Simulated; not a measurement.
**LiF: a single-point run**

Aim: a sound single-point run of LiF. The structure is shown as the input types it. The cell is built on a prototype (CsCl type) and needn't be the phase found in nature.

Computed with an electronic-structure code (density functional or hybrid calculation with the settings of its input, plane waves (as first typed), unless a step's input says otherwise).

2 further runs of the same task are left out: 2 that didn't finish.

### Step 1. The starting structure

It takes space group Pm-3m (No. 221, cubic). Conventional cell: a = 2.516 Å, b = 2.516 Å, c = 2.516 Å, α = 90.00°, β = 90.00°, γ = 90.00°. Li (site symmetry m-3m) is surrounded by 8 F at 2.18 Å. F (site symmetry m-3m) is surrounded by 8 Li at 2.18 Å.

Coordinates:

```cif
data_structure
_symmetry_space_group_name_H-M 'Pm-3m'
_symmetry_Int_Tables_number 221
_cell_length_a 2.5163
_cell_length_b 2.5163
_cell_length_c 2.5163
_cell_angle_alpha 90.000
_cell_angle_beta 90.000
_cell_angle_gamma 90.000
_cell_volume 15.93
loop_
_atom_site_label
_atom_site_type_symbol
_atom_site_symmetry_multiplicity
_atom_site_Wyckoff_symbol
_atom_site_fract_x
_atom_site_fract_y
_atom_site_fract_z
_atom_site_occupancy
Li1 Li 1 a 0.00000 0.00000 0.00000 1
F1 F 1 b 0.50000 0.50000 0.50000 1
```

### Step 2. The run

input.yaml

```yaml
crystal:
  lattice:
    - [2.5162584438, 0.0, 0.0]
    - [0.0, 2.5162584438, 0.0]
    - [0.0, 0.0, 2.5162584438]
  atoms:
    - { symbol: Li, position: [0.0, 0.0, 0.0] }
    - { symbol: F, position: [0.5, 0.5, 0.5] }
kpoints:
  mp_grid: { grid: [8, 8, 8] }
hamiltonian:
  xc: pbesol
scf:
  occupations: { method: fixed }
  n_extra_bands: 4
  max_iter: 83
output:
  forces: true
  stress: true
  eigenvalues: true
basis:
  ecutwfc: 120
```

Started as:

```console
$ dft run input.yaml --threads 4 --pin off --max-ram 3686MiB --backend cpu --events-out ev --progress --plain --runs-dir out
```

What happens when this is run?

The run converged and reported no error, with warnings (cutoff below recommended). It gives a pressure of 65 GPa, which is large; a structure far from rest gives such values too, whatever the setting.

The suspect setting: basis.ecutwfc is 120. With so few plane waves the basis is incomplete by a wide margin. The potentials' recommended cutoff is 420 eV.

The test: delete basis.ecutwfc (the default then holds).

Of two timed runs behind this (inputs of 2 atoms), the shorter needed 0.56 s of wall time and the longer 0.67 s, on 4 threads (processor not recorded). For example: PBEsol single point, 0.67 s. The program was a development build.
